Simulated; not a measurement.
## Sb started on a C site in 4H-SiC, 96 atoms, charge −1

Computed with an electronic-structure code, DFT, PBEsol, PAW, plane waves.

Command:

```sh
dft run in.yaml --threads 8 --pin off --max-ram 118750MiB --runs-dir r --events-out ev --progress --plain --backend cuda --devices 0, --max-vram 170GiB
```

The input less its lattice and atoms (starting moments on atoms near the defect: 2 μB in all):

```yaml
crystal:
  symmetry: { detect: false }
kpoints:
  mp_grid: { grid: [1, 1, 1], shift: [0.25, 0.25, 0.25] }
hamiltonian:
  xc: pbesol
total_charge: -1
magnetization:
  spin_polarized: true
scf:
  occupations: { method: fermi_dirac, width: 0.01 }
relax:
  f_tol: 0.03
  max_steps: 80
  escape_saddle: false
  adjacent_minimum: "off"
output:
  forces: true
  eigenvalues: true
  populations: true
  charged_corrections: { epsilon: 9.7 }
```

Start:

```xyz
96
Lattice="9.2342 0.0000 0.0000 0.0000 10.6627 0.0000 0.0000 0.0000 10.0759" Properties=species:S:1:pos:R:3 pbc="T T T"
Si    9.2205   10.6499    5.0398
Si    3.0780    0.0172    5.0287
Si    1.5180    2.6756    5.0240
Si    0.0545    5.3112    4.9792
Si    6.1647    0.0042    5.0509
Si    4.6093    2.6781    5.0457
Si    3.1014    5.3655    4.9888
Si    1.5480    8.0125    5.0527
Si    7.6852    2.6470    5.0136
Si    6.1671    5.3067    5.0891
Si    4.6009    8.0062    5.0250
Si    7.6825    7.9765    4.9958
Si    0.0363    1.7792    2.5078
Si    3.0559    1.7814    2.5279
Si    1.5162    4.4685    2.5314
Si    9.2319    7.1000    2.5428
Si    6.1373    1.7936    2.5200
Si    4.6442    4.4642    2.5162
Si    3.0601    7.1153    2.4883
Si    1.5642    9.7720    2.5324
Si    7.7148    4.4292    2.5282
Si    6.1572    7.0845    2.5057
Si    4.6296    9.7415    2.5332
Si    7.7057    9.7952    2.5063
Si    1.5429    0.8642    7.5489
Si    0.0181    3.5427    7.5831
Si    4.6279    0.8668    7.5752
Si    3.0805    3.5417    7.5898
Si    1.5289    6.2137    7.5436
Si    9.2241    8.8923    7.5464
Si    7.6898    0.8819    7.5444
Si    6.1604    3.5645    7.5499
Si    4.6217    6.1866    7.5583
Si    3.0576    8.8782    7.5583
Si    7.7374    6.2241    7.5723
Si    6.1595    8.9219    7.5720
Si    0.0090   10.6450    0.0206
Si    3.0582    0.0031    0.0140
Si    1.5432    2.6426    0.0047
Si    0.0042    5.3236    0.0315
Si    6.1654    0.0031    0.0079
Si    4.6099    2.6382   10.0706
Si    3.0625    5.3462   10.0740
Si    1.5376    7.9824   10.0562
Si    7.6871    2.6637   10.0467
Si    6.1866    5.3271    0.0254
Si    4.6065    8.0124   10.0586
Si    7.7031    8.0074   10.0748
C     0.0094    0.0102    1.9105
C     3.0823   10.6478    1.8830
C     1.5450    2.6539    1.8764
C     9.2274    5.3111    1.8722
C     6.1663   10.6622    1.8690
C     4.6119    2.6562    1.8722
C     3.0518    5.3331    1.8854
C     1.5259    8.0181    1.8855
C     7.6897    2.6724    1.8597
C     6.1569    5.3118    1.8814
C     4.6189    8.0255    1.8700
C     7.6543    7.9938    1.9300
C     0.0125    0.0073    6.9031
C     3.0851    0.0069    6.8871
C     1.5185    2.6710    6.9086
C     0.0043    5.3453    6.9270
C     6.1273   10.6426    6.9439
C     4.6014    2.6504    6.9033
C     3.1191    5.3376    6.9234
C     1.5258    7.9660    6.9512
C     7.6656    2.6751    6.9112
C     6.1984    5.3331    6.9254
C     4.6102    7.9993    6.9039
C     7.6871    7.9960    6.9062
C     9.2304    1.7743    4.3977
C     3.0945    1.7867    4.4181
C     1.5377    4.4722    4.4260
C     0.0219    7.1196    4.3783
C     6.1433    1.7951    4.4324
C     3.0513    7.0984    4.4340
C     1.5252    9.7798    4.4174
C     7.7570    4.4397    4.4203
C     6.1673    7.1209    4.3834
C     4.6269    9.7844    4.4119
C     7.6732    9.7142    4.4118
C     1.4998    0.9065    9.4581
C     9.2229    3.5432    9.4529
C     4.5943    0.8539    9.4301
C     3.0478    3.5818    9.4696
C     1.5669    6.2091    9.4252
C     0.0059    8.9105    9.4851
C     7.6898    0.8796    9.4417
C     6.1749    3.5209    9.4560
C     4.6420    6.2109    9.4572
C     3.1190    8.8881    9.4447
C     7.7110    6.2501    9.4565
C     6.1912    8.9039    9.4503
Sb    4.6030    4.4780    4.3946
```

Steps:

```csv
step,energy less the first (eV),largest force component (eV/Å)
start,0.000,22.271
1,-11.506,9.093
2,-16.118,2.153
3,-16.603,1.143
4,-16.618,1.197
5,-16.756,0.134
6,-16.762,0.057
7,-16.762,0.013
```

End:

```xyz
96
Lattice="9.2342 0.0000 0.0000 0.0000 10.6627 0.0000 0.0000 0.0000 10.0759" Properties=species:S:1:pos:R:3 pbc="T T T"
Si    0.0046    0.0295    5.0420
Si    3.0669   10.6155    5.0458
Si    1.5401    2.6570    5.0365
Si    0.0072    5.3410    5.0467
Si    6.1780   10.6041    5.0484
Si    4.6163    2.1677    5.2169
Si    2.7387    5.5425    5.1917
Si    1.5035    8.0318    5.0415
Si    7.6953    2.6642    5.0358
Si    6.5391    5.5693    5.2074
Si    4.6249    7.9993    5.0376
Si    7.7376    8.0272    5.0435
Si    9.2335    1.7843    2.5254
Si    3.0742    1.7629    2.5043
Si    1.5367    4.4470    2.5090
Si    9.2340    7.1126    2.5163
Si    6.1566    1.7636    2.5091
Si    4.6155    4.4433    2.1388
Si    3.0704    7.1180    2.5085
Si    1.5310    9.7762    2.5273
Si    7.6958    4.4465    2.5114
Si    6.1660    7.1194    2.5067
Si    4.6169    9.7655    2.5209
Si    7.7052    9.7777    2.5266
Si    1.5390    0.8834    7.5505
Si    9.2321    3.5569    7.5541
Si    4.6167    0.8213    7.5580
Si    3.0774    3.5555    7.5540
Si    1.4971    6.2451    7.5739
Si    0.0039    8.9201    7.5608
Si    7.6874    0.8869    7.5533
Si    6.1532    3.5582    7.5597
Si    4.6147    6.2229    7.5565
Si    3.0636    8.8773    7.5620
Si    7.7420    6.2486    7.5671
Si    6.1731    8.8804    7.5551
Si    9.2329    0.0135   10.0737
Si    3.0715   10.6475   10.0742
Si    1.5355    2.6688   10.0705
Si    9.2316    5.3387    0.0021
Si    6.1575   10.6463   10.0739
Si    4.6150    2.6201   10.0041
Si    3.0447    5.3540   10.0062
Si    1.5276    8.0094    0.0011
Si    7.6923    2.6669   10.0719
Si    6.1885    5.3542   10.0068
Si    4.6153    7.9952   10.0714
Si    7.7044    8.0107   10.0754
C     0.0021    0.0102    1.8858
C     3.0750   10.6495    1.8835
C     1.5402    2.6688    1.8846
C     9.2333    5.3346    1.8838
C     6.1597   10.6500    1.8849
C     4.6161    2.6097    1.7967
C     3.0340    5.3614    1.7993
C     1.5338    8.0049    1.8828
C     7.6930    2.6662    1.8852
C     6.2014    5.3607    1.7996
C     4.6178    7.9928    1.8828
C     7.7032    8.0081    1.8817
C     9.2321    0.0237    6.9242
C     3.0629   10.6354    6.9314
C     1.5429    2.6618    6.9198
C     0.0103    5.3184    6.9344
C     6.1757   10.6374    6.9327
C     4.6170    2.6128    7.0225
C     3.0390    5.3583    7.0138
C     1.5254    8.0147    6.9290
C     7.6872    2.6720    6.9222
C     6.1952    5.3634    7.0178
C     4.6184    7.9958    6.9232
C     7.7173    8.0118    6.9270
C     9.2339    1.7913    4.4128
C     3.0197    1.6929    4.3895
C     1.4898    4.4282    4.3987
C     0.0079    7.1088    4.3994
C     6.2160    1.6897    4.3981
C     3.0446    7.1942    4.4052
C     1.5119    9.7767    4.4146
C     7.7586    4.4312    4.3999
C     6.1995    7.1994    4.3942
C     4.6193    9.7551    4.4089
C     7.7374    9.7774    4.4133
C     1.5401    0.8947    9.4484
C     9.2295    3.5589    9.4501
C     4.6141    0.8359    9.4392
C     3.0690    3.5531    9.4406
C     1.5041    6.2471    9.4465
C     9.2333    8.9065    9.4518
C     7.6881    0.8922    9.4494
C     6.1592    3.5526    9.4450
C     4.6154    6.2280    9.4405
C     3.0727    8.8750    9.4525
C     7.7287    6.2488    9.4425
C     6.1561    8.8742    9.4487
Sb    4.6481    4.4030    4.4747
```

Self-consistency was reached.

Time: 7.4 s of wall time on one NVIDIA GB200 with 8 processor threads, on a host shared with other runs; peak host memory 2 GiB.

Task: How much energy did the relaxation gain, and which atom moved most?

Result: 16.76 eV in 7 steps, from a start with small random displacements; atom 6 (Si) moved 0.54 Å, the median atom 0.04 Å (drift of the whole cell removed).

The moment started at 2 μB and ended at 0.0 μB; no other spin state is shown. The program warned that the state may not be the lowest. The one k point has no symmetry partners, which can distort the end along one axis.
